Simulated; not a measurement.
The elements of this relaxed trial crystal are hidden behind letters.

```
lattice vectors (Å)
   4.8656    0.0000    0.0000
  -2.4328    4.2137    0.0000
   0.0000    0.0000    3.2555
fractional positions
X 0.0000 0.0000 0.0000
Z 0.6667 0.3333 0.6410
Z 0.3333 0.6667 0.3590
```

Theory: DFT PBE, scalar-relativistic, plane waves, PAW. The final run on the 3-atom cell used 420 eV, a Γ-centred 12×12×14 mesh, 0.10 eV smearing and no spin polarisation.

* Space group: P-3m1 (No. 164)
* Conventional cell: a = 4.866 Å, c = 3.256 Å
* Volume per atom: 22.25 Å³
* Density: 10.15 g/cm³
* Energy over the elements: −0.23 eV/atom
* Gap on the 12×12×14 mesh of the 3-atom cell: 0 eV (a metal)

Energies are uncorrected and count from the elements' standard states at the same level.

Q: X is an s-block element of period 2 and Z is a d-block element of period 6. Which elements are they?

A: X = Li, Z = Hg, so the formula is LiHg2. Density times volume gives a mean mass of 10.15 × 22.25/1.6605 = 136.0 u per atom, and this set has 136.0 u. Among the elements that the hints allow, only these give it. Li is surrounded by 6 Hg at 3.04 Å, 2 Li at 3.26 Å and 6 Hg at 3.50 Å; around Hg lie 3 Hg at 2.96 Å, 3 Li at 3.04 Å, 2 Hg at 3.26 Å, 3 Li at 3.50 Å and 3 Hg at 3.65 Å.

Spin–orbit coupling, which can matter for Hg, is left out. A structure relaxed within its symmetry needn't be a true minimum.

Wall-clock times with 3 atoms in the input, where recorded: PBE single point, 2.5 s; PBE cell relaxation (2 runs), 35 s to 2.1 min each. They ran on one thread of Arm Neoverse V2. Launch command: `dft run input.yaml --threads 1 --pin off --max-ram 2048MiB --backend cpu --events-out ev --progress --plain --runs-dir out`. The times give a sense of scale, and aren't a controlled comparison. The hosts were shared, and the program was a development build.
